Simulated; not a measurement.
# What a trial cell of W₃Cl relaxes into

Method: DFT PBE, scalar-relativistic, plane waves, PAW. Cutoff 420 eV, Γ-centred k mesh, Gaussian smearing, no spin polarisation in the final step.

W₃Cl was placed on the A15 structure type (Pm-3n, No. 223), with Cl in place of Si, W in place of Cr, at a guessed volume.

```
W Cl
1.0
     5.35150    0.00000    0.00000
     0.00000    5.35150    0.00000
     0.00000    0.00000    5.35150
W Cl
6 2
Direct
  0.00000 0.50000 0.25000
  0.00000 0.50000 0.75000
  0.25000 0.00000 0.50000
  0.75000 0.00000 0.50000
  0.50000 0.75000 0.00000
  0.50000 0.25000 0.00000
  0.00000 0.00000 0.00000
  0.50000 0.50000 0.50000
```

Cell and atoms relax at zero pressure; the relaxation can't lower the symmetry of the start. After a coarse first stage the cell is made exact in the group found at 0.06 Å.

Energies over the elements count from the elements' standard structures at the same level (Cl₂ as a molecule), with no empirical corrections.

(1) Describe the relaxed structure.

(2) What are its volume, energy, density and gap?

Results:

(1) It keeps Pm-3n (No. 223). The result has the A15 structure. Conventional cell: a = 5.053 Å. W is coordinated by 2 W at 2.53 Å, 4 Cl at 2.82 Å and 8 W at 3.09 Å; around Cl lie 12 W at 2.82 Å.

```cif
data_structure
_symmetry_space_group_name_H-M 'Pm-3n'
_symmetry_Int_Tables_number 223
_cell_length_a 5.0527
_cell_length_b 5.0527
_cell_length_c 5.0527
_cell_angle_alpha 90.000
_cell_angle_beta 90.000
_cell_angle_gamma 90.000
_cell_volume 129.00
loop_
_atom_site_label
_atom_site_type_symbol
_atom_site_symmetry_multiplicity
_atom_site_Wyckoff_symbol
_atom_site_fract_x
_atom_site_fract_y
_atom_site_fract_z
_atom_site_occupancy
W1 W 6 c 0.00000 0.50000 0.25000 1
Cl1 Cl 2 a 0.00000 0.00000 0.00000 1
```

(2) The volume per atom is 16.12 Å³, the density is 15.11 g/cm³ and the energy over the elements is 1.27 eV/atom. The gap on the 8×8×8 mesh is 0 eV (a metal).

The final run used a 8×8×8 mesh on its 8-atom cell and 0.10 eV smearing. The k mesh leaves about 4 meV/atom of noise in metals. Spin–orbit coupling is left out. Symmetry constrained the relaxation, so the result can be a saddle point.

Cost: 3 runs of about 2.4 core-minutes in all, on Intel Xeon Platinum 8259CL (Skylake/Cascade Lake) (shared hosts).